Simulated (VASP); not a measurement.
# PtRh: relaxation of cell and atoms with LDA

PtRh:

```
Rh Pt
1.0
     0.00000    2.58333    2.58333
     2.58333    0.00000    2.58333
     2.58333    2.58333    0.00000
Rh Pt
1 1
Cartesian
  2.5833 2.5833 2.5833
  0.0000 0.0000 0.0000
```

The cell was built by a generator and needn't be a form met in nature.

* Program: VASP 6.6.1
* Task: relaxation of cell and atoms
* Functional: LDA
* Potentials or basis: VASP PAW LDA potentials, release 64 (Rh_pv, Pt)
* Cutoff: 600 eV
* k mesh: 9 × 9 × 9
* Occupations: fermi-dirac, width 0.05 eV
* Spin: no spin polarisation
* Further INCAR settings: ALGO = Fast; EDIFF = 1e-06; IBRION = 2; EDIFFG = -0.01; NSW = 40; ISIF = 3

The relaxed volume is 16.21 Å³/atom, the relaxed cell is a = 3.579 Å, b = 3.579 Å, c = 3.579 Å, α = 60.00°, β = 60.00°, γ = 60.00° and the space group after relaxing (to 0.05 Å) is Fm-3m (No. 225). The energy gained by relaxing is 41.3 meV/atom, the ionic steps are 7 and the pressure after relaxing is 0.0 GPa. The band gap on the k mesh is none (metal or under the smearing width).

Step by step:
```
step  energy change (eV)  largest force (eV/Å)  pressure (GPa)  volume (Å³)
   1              0.0000                0.0000          -12.11        34.48
   2              0.3938                0.0000           43.10        28.38
   3             -0.0824                0.0000           -0.67        32.52
   4             -0.0826                0.0000           -0.14        32.44
   5             -0.0826                0.0000            0.17        32.40
   6             -0.0826                0.0000           -0.35        32.47
   7             -0.0826                0.0000            0.01        32.43
```

Final structure:
```xyz
2
Lattice="0.0000 2.5310 2.5310 2.5310 0.0000 2.5310 2.5310 2.5310 0.0000" Properties=species:S:1:pos:R:3 pbc="T T T"
Rh    2.5310    2.5310    2.5310
Pt    0.0000    0.0000    0.0000
```

Levels at points of the mesh, in eV from the Fermi level:
| k point | band 8 | band 9 | band 10 | band 11 | band 12 | band 13 | band 14 | band 15 | band 16 |
| --- | --- | --- | --- | --- | --- | --- | --- | --- | --- |
| (0.00, 0.00, 0.00) | -5.13 | -5.13 | 0.61 | 0.61 | 0.61 | 2.45 | 2.45 | 9.86 | 11.28 |

Wall time 69 s on 1 thread of Intel(R) Xeon(R) 6975P-C (Granite Rapids) (shared host), peak memory 0.18 GiB.

The run has no spin-orbit coupling, so splittings on Pt are missing.
